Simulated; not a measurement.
## Two states of NbP

```
CELL_PARAMETERS angstrom
5.23180 2.61590 2.61590
2.61590 5.23180 2.61590
2.61590 2.61590 5.23180
ATOMIC_POSITIONS crystal
Nb 0.00000 0.00000 0.00000
Nb 0.50000 0.50000 0.50000
P 0.25000 0.25000 0.25000
P 0.75000 0.75000 0.75000
```

The numbers come from plane-wave PAW DFT: PBE, with U_eff = 1.94 eV on Nb d (all-electron-ortho-atomic projectors), 420 eV, 6×6×6 Γ-centred k points, fermi-dirac occupations (width 0.0371 eV). Nothing was relaxed.

State A: Nb2 up (collinear spin). State B: Nb1 down, Nb2 down (collinear spin).

Problem. Compare the two self-consistent states.

Solution. They are level within 1 meV an atom.

| state | free energy (meV/atom) | largest moment in a small sphere (μB) | net moment (μB/cell) | gap on mesh (eV) | pressure (GPa) | largest force (eV/Å) |
| --- | --- | --- | --- | --- | --- | --- |
| A | 0.0 | 0.79 | 1.18 | metal | -10.4 | 0.14 |
| B | 0.7 | 0.50 | 1.38 | metal | -10.9 | 0.00 |

Origin: a known structure type with other elements, at an estimated volume, so it need not be a known compound. Caveats: the state breaks the symmetry of the cell; the k mesh is coarse if the cell is a metal; atoms or cell far from equilibrium.

Timing: of two timed runs behind this (inputs of 4 atoms), the shorter took 50 s of wall time and the longer 4.8 min, on one thread (processor not recorded). The program was a development build.
